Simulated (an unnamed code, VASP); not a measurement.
Two plane-wave programs on SiO2

INCAR

```
SYSTEM = SiO2
ALGO = Fast ; DIPOL = 0.5 0.5 0.500
EDIFF = 1E-6 ; ENCUT = 520
GGA = PE ; IDIPOL = 3
ISIF = 2 ; ISMEAR = 0
IVDW = 12 ; LASPH = .TRUE.
LCHARG = .FALSE. ; LDIPOL = .TRUE.
LREAL = .FALSE. ; LWAVE = .FALSE.
NBANDS = 15 ; NELM = 80
PREC = Accurate ; SIGMA = 0.02
```

KPOINTS

```
k-points
0
G
  9 9 1
  0 0 0
```

The input POSCAR:

```
SiO2
1.0
    2.6885251473      0.0000000000      0.0000000000
   -1.3442625737      2.3283310763      0.0000000000
    0.0000000000      0.0000000000     32.0000000000
Si O
1 2
Direct
    0.0000000000      0.0000000000      0.5000000000
    0.3333333333      0.6666666667      0.5286754695
    0.6666666667      0.3333333333      0.4713245305
```

Input for the unnamed code:

```yaml
crystal:
  lattice:
    - [2.6885251473, 0.0, 0.0]
    - [-1.3442625737, 2.3283310763, 0.0]
    - [0.0, 0.0, 32.0]
  atoms:
    - { symbol: Si, position: [0.0, 0.0, 0.5] }
    - { symbol: O, position: [0.3333333333, 0.6666666667, 0.5286754695] }
    - { symbol: O, position: [0.6666666667, 0.3333333333, 0.4713245305] }
  periodic: [true, true, false]
basis:
  ecutwfc: 420
kpoints:
  mp_grid: { grid: [9, 9, 1] }
  band_path:
    path:
      - [0, 0, 0]
      - [0.5, 0, 0]
      - [0.333333333333, 0.333333333333, 0]
      - [0, 0, 0]
    npoints: 16
hamiltonian:
  xc: pbe
  dispersion: d3bj
scf:
  occupations: { method: gaussian, width: 0.02 }
output:
  forces: true
  stress: true
  eigenvalues: true
  populations: true
  dos: { projected: true, de: 0.02, nscf_kmesh: { grid: [18, 18, 1] } }
  bader: true
```

Alike in both runs: task single point; functional PBE; dispersion D3(BJ); k mesh 9 × 9 × 1; occupations gaussian, width 0.02 eV; no spin polarisation.

|  | VASP | unnamed code |
| --- | --- | --- |
| version | VASP 6.6.1 | unnamed code |
| potentials or method | VASP PAW PBE potentials, release 64 (Si, O) | scalar-relativistic, plane waves, PAW |
| plane-wave cutoff (eV) | 520 | 420 |
| valence electrons in the cell | 16 | 16 |

|  | VASP | unnamed code | unnamed code less VASP |
| --- | --- | --- | --- |
| gap on the k mesh at the Fermi level (eV) | 6.72 | 6.75 | +0.023 |
| least direct gap on the mesh (eV) | 7.28 | 7.29 | +0.015 |
| rms of the force components (eV/Å) | 0.006 | 0.000 | -0.0062 |
| dispersion energy (meV/atom) | -129.3 | -129.3 | +0.01 |

Atom by atom the forces differ by 0.006 eV/Å (rms over components). The functional is the same, so the differences come from potentials, cutoffs and numerics.
